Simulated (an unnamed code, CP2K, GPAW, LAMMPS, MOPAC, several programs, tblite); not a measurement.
**What each method gives for Cd₂TeSe (ordering on zincblende)**

Cd₂TeSe, ordered on the zincblende lattice (R3m) with 4 atoms a cell, relaxed with r2SCAN in the unnamed code, was computed with several methods. Space group R3m (No. 160), trigonal; a = 4.491 Å, c = 21.990 Å in the conventional setting, 32.00 Å³ an atom. Se has 4 Cd at 2.65–2.71 Å; Te has 4 Cd at 2.80–2.84 Å; Cd has 3 Se at 2.71 Å and 1 Te at 2.84 Å; Cd has 1 Se at 2.65 Å and 3 Te at 2.80 Å. Computed, not measured; no magnetism was allowed, and whether the structure is a known phase isn't checked.

```
CELL_PARAMETERS angstrom
2.24532 1.29633 7.33005
-2.24532 1.29633 7.33005
0.00000 -2.59267 7.33005
ATOMIC_POSITIONS crystal
Se 0.99907 0.99907 0.99907
Te 0.50106 0.50106 0.50106
Cd 0.63013 0.63013 0.63013
Cd 0.11974 0.11974 0.11974
```

Gaps and times are for a single point on this cell; volume and bulk modulus come from each method's own relaxation or energy curve at fixed shape, which is too stiff where a cell has free coordinates or axes. Times are rough, from shared hosts (Arm Neoverse V1), and each method has its own mesh and cell size. A dagger marks a closed or tiny gap in a crystal that DFT finds insulating: a failure of the method or a wrong SCF state. A double dagger marks a value from a curve with shape and coordinates held. PM6 (MOPAC): levels, charges or heat of formation failed a check of plausibility, so no values are given. A star marks a curve whose lowest point is an end point. PM6 (MOPAC), PM7 (MOPAC), GFN1-xTB (tblite), GFN2-xTB (tblite) treat a cluster of cells at its zone centre, which samples few k points: where these miss a band edge, the gap comes out too large for that reason alone. Gaps from k meshes are read at a limited set of points (mesh, symmetry points, PBE's band edges), so each method's own least gap may be somewhat smaller. Force fields have no electrons; where one was fitted to this phase, its volume and modulus reflect the fit. xTB and the PM methods were fitted mostly to molecules, and can miss a solid's gap by electronvolts. Minimal bases can be far off for gaps. GLLB-SC's gap includes the derivative discontinuity. d marks a direct gap, i an indirect one (no mark: not told apart), a dash a value that wasn't computed or didn't pass its checks.

| method | kind | gap (eV) | own volume (Å³/atom) | bulk modulus (GPa) | atoms computed | processor time |
| --- | --- | --- | --- | --- | --- | --- |
| CdTeZnSeHgS0.sw (LAMMPS) | force field | – | 30.73 | 47‡ | 4 | – |
| CdTeSe.bop.table (LAMMPS) | force field | – | – | – | 4 | – |
| PM6 (MOPAC) | semi-empirical | – | – | – | 108 | – |
| PM7 (MOPAC) | semi-empirical | 4.47 | 31.46‡ | 126‡ | 108 | – |
| light PBE (260 eV and a coarse mesh) | light plane-wave | 0.19 d | – | – | 4 | 6 s |
| GFN1-xTB (tblite) | tight binding | 0.00† | 33.33‡ | 40‡ | 108 | – |
| GFN2-xTB (tblite) | tight binding | 1.94 | 34.91*‡ | 27*‡ | 108 | – |
| PBE/single zeta (GPAW) | small basis | 0.30 d | – | – | 4 | – |
| PBE | semilocal | 0.20 d | 32.94 | 39‡ | 4 | 23 s |
| PBE/SZV (CP2K) | small basis | 0.44 d | 34.62‡ | 40‡ | 4 | – |
| r2SCAN | semilocal | 0.64 d | 32.00 | 45‡ | 4 | 47 s |
| PBE/DZVP (CP2K) | small basis | 0.21 d | 33.43‡ | 39‡ | 4 | – |
| GLLB-SC (GPAW) | model potential | 0.76 | – | – | 4 | – |

Against r2SCAN (0.64 eV) and with closed or daggered gaps left aside, the nearest gap at the points sampled is that of GLLB-SC (GPAW) (+0.12 eV) and the farthest that of PM7 (MOPAC) (+3.83 eV). r2SCAN is only a yardstick of convenience: semilocal gaps usually lie below measured ones, which GLLB-SC and hybrids aim to mend.

Volumes against r2SCAN's: CdTeZnSeHgS0.sw (LAMMPS) -4.0 %, PBE +2.9 %.

Runs without a result: CdTeSe.bop.table (LAMMPS) (relaxation).


Spin-orbit coupling is left out, which matters wherever the heavy atoms make up the band edges.
